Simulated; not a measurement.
## Notes on Ta2Al2O7

```yaml
crystal:
  lattice:
    - [0.05674, 3.67786, -0.02349]
    - [5.84889, -1.74776, 0.04380]
    - [1.87094, 0.06774, -6.37486]
  atoms:
    - { symbol: Ta, position: [0.08265, 0.22723, 0.78880] }
    - { symbol: Ta, position: [0.90778, 0.77812, 0.22649] }
    - { symbol: Al, position: [0.22824, 0.37833, 0.18283] }
    - { symbol: Al, position: [0.79843, 0.59176, 0.81955] }
    - { symbol: O, position: [0.16138, 0.30339, 0.49437] }
    - { symbol: O, position: [0.86739, 0.71697, 0.52550] }
    - { symbol: O, position: [0.23909, 0.53223, 0.83441] }
    - { symbol: O, position: [0.73538, 0.47241, 0.13108] }
    - { symbol: O, position: [0.09034, 0.11926, 0.13672] }
    - { symbol: O, position: [0.93250, 0.88419, 0.90592] }
    - { symbol: O, position: [0.37868, 0.73115, 0.20956] }
```

The numbers come from plane-wave PAW DFT: PBE, no spin polarisation, 420 eV, 5×3×3 Γ-centred k points, fermi-dirac occupations (width 0.1 eV). Nothing was relaxed.

**Electronic structure.** The gap on the k mesh is 0.97 eV; the mesh may miss the band edges, so the true gap of this level can be smaller.
**Charges.** Bader charges in e: Ta +1.80 to +2.93, Al +2.44 to +2.55, O -1.58 to -1.25. In the mean Al gives up most and O takes most.
**Band edges.** Within 0.7 eV of the edges, the states project mainly on Ta d (45 %), Al p (20 %) and O p (16 %) below the gap and on Ta d (77 %) and O p (15 %) above it.
**Forces.** The largest is on Ta1: 5.58 eV/Å, components (-3.95, 1.07, 3.79). It makes 43° with the line to a nearest neighbour, O5 at 1.89 Å, pointing towards it.

Origin: a cell with a point defect, so it need not be a known compound. Caveats: an odd or shifted mesh can miss the band edges, so this level's true gap may be smaller; atoms or cell far from equilibrium.

Cost: the run behind this (11 atoms in its input) took 2 min of wall time on 2 threads (processor not recorded). The program was a development build.
